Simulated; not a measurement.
Input

```yaml
crystal:
  lattice:
    - [2.6583048624, 0.0, 0.0]
    - [0.0, 2.6583048624, 0.0]
    - [0.0, 0.0, 2.6583048624]
  atoms:
    - { symbol: Ga, position: [0.0, 0.0, 0.0] }
hamiltonian:
  xc: pbesol
  pseudopotentials:
    kind: paw
    paw:
      Ga: "pseudopotentials/Ga.paw"
basis:
  ecutwfc: 420
  fft_grid_basis: typed
kpoints:
  mp_grid: { grid: [19, 19, 19], shift: [0, 0, 0] }
magnetization:
  spin_polarized: false
scf:
  occupations: { method: fermi_dirac, width: 0.1 }
```

Output

```
Warning: the record states the generating functional pbe (its physics header spells it `PBE`), which answers neither for hamiltonian.xc's functional nor for the pbesol family's — results may be inconsistent (PPs are generated against a specific XC)
Engine: dft, aarch64-unknown-linux-gnu
Pseudopotentials: kind: paw
Pseudopotential: Ga, paw, valence charge 13, recommended cutoff 420 eV (normal) 
Functional definition: PBEsol
  exchange = pbesol_x
  correlation = pbesol_c
Crystal: 1 atoms, lattice volume = 18.785 Å³
Basis set: ecut = 420 eV, 365 PW (Γ)
Bands: 11, of which v1, the nominal top of the filled ones, is band 7 counted from 1 (6 counted from 0)
Symmetry: 48 space group operations
Space group: Pm-3m (ITA 221), of the structure as read, at distance tolerance 2.7e-5 Å
k-points: 220 of 6859
Non-local potential: Ga, projectors of the file, l = 0: 2, l = 1: 2, l = 2: 3, l = 3: 1
PAW form: soft (Blöchl's): semilocal exchange-correlation on the pseudo side does not see the compensation charge
PAW frozen core: Ga, regenerated for the run's functional, and the local potential with it (the file was generated under x = pbe(κ = 0.804, μ = 0.2195149727645171), c = pbe(β = 0.06672455060314922))
PAW one-centre angular grid: Ga, 590 points (default); XC on 64 Gauss nodes
Initial density: superposition of atomic densities (neutral atoms: chi_scale 0, normalization atom), corrected by the library's trained network
Initial wavefunctions: pseudopotential atomic-orbital guess
Functional: x = pbesol(κ = 0.804, μ = 0.12345679012345678), c = pbesol(β = 0.046)
SCF iter   1: F=—  HF=-3743.122634 eV  |F-HF|=—  |Δ(HF+E_count)|=         —  Δρ=2.07e-3  dr2=2.56e-4  ethr=1.77e-3  ⟨swp⟩=5.1  Hψ=14389  notcnv=0
SCF iter   2: F=—  HF=-3743.122290 eV  |F-HF|=—  |Δ(HF+E_count)|=   3.44e-4  Δρ=9.22e-4  dr2=5.09e-5  ethr=1.97e-6  ⟨swp⟩=2.0  Hψ=5340  notcnv=0
SCF iter   3: F=—  HF=-3743.122303 eV  |F-HF|=—  |Δ(HF+E_count)|=   1.32e-5  Δρ=3.59e-4  dr2=7.38e-6  ethr=3.91e-7  ⟨swp⟩=1.0  Hψ=2381  notcnv=0
SCF iter   4: F=—  HF=-3743.122306 eV  |F-HF|=—  |Δ(HF+E_count)|=   3.15e-6  Δρ=7.80e-5  dr2=4.07e-7  ethr=5.68e-8  ⟨swp⟩=1.9  Hψ=2876  notcnv=0
iter 5 did not close the SCF: its close was put off for the readings that it lacked (scf_convergence_deferred on its scf_iter line)
SCF iter   5: F=-3743.122306 eV  HF=-3743.122306 eV  |F-HF|=5.77e-10  |Δ(HF+E_count)|=   2.70e-8  Δρ=2.97e-6  dr2=6.26e-10  ethr=3.13e-9  ⟨swp⟩=2.5  Hψ=3842  notcnv=0
SCF iter   6: F=-3743.122306 eV  HF=-3743.122306 eV  |F-HF|=6.82e-12  |Δ(HF+E_count)|=  9.38e-10  Δρ=5.28e-7  dr2=2.77e-11  ethr=4.82e-12  ⟨swp⟩=1.1  Hψ=6204  notcnv=0
SCF 1 converged in 6 iterations: F = -3743.122306 eV  dr2 = 2.77e-11
SCF converged after 6 iterations
Free energy (F): -3743.122306 eV
Harris-Foulkes:  -3743.122306 eV  (|F-HF|=6.82e-12)
Internal energy: -3743.106520 eV  (E = F + TS)
E sigma→0 (E₀):  -3743.114413 eV
Entropy (-TS):   -0.015787 eV (-15.787 meV/atom)
Fermi energy:    9.325156 eV
--- Per-component energies (eV) ---
  E_band       = -39.273839
  E_kinetic    = 115.421620
  E_local      = -1823.578220  (includes V_loc(G=0)·N_el)
  E_nonlocal   = 423.119544
  E_hartree    = 854.840112
  E_xc         = -69.124082
  E_vxc        = -58.710866  (∫ρ·V_xc dr)
  E_paw        = -1945.949070  (= ΣΔE_a)
  E_vpaw       = -405.205751  (= ΣTr[D̂ρ^β])
  E_aug_tail   = -0.000134  (compensation charges beyond the density's cutoff)
  E_ewald      = -1298.699267
  E_core_change = 0.862978  (= ΣΔE_core)
  E_smearing   = -0.015787  (= −TS)
  E_closure    = -0.000000  (closes the sum)
  Σ components = -3743.122306   (vs F -3743.122306, Δ=0.00e0)
```

Run time: the run behind this took 1.4 s of wall time on 2 threads of Arm Neoverse V1. The host was shared with other jobs. The program was a development build.
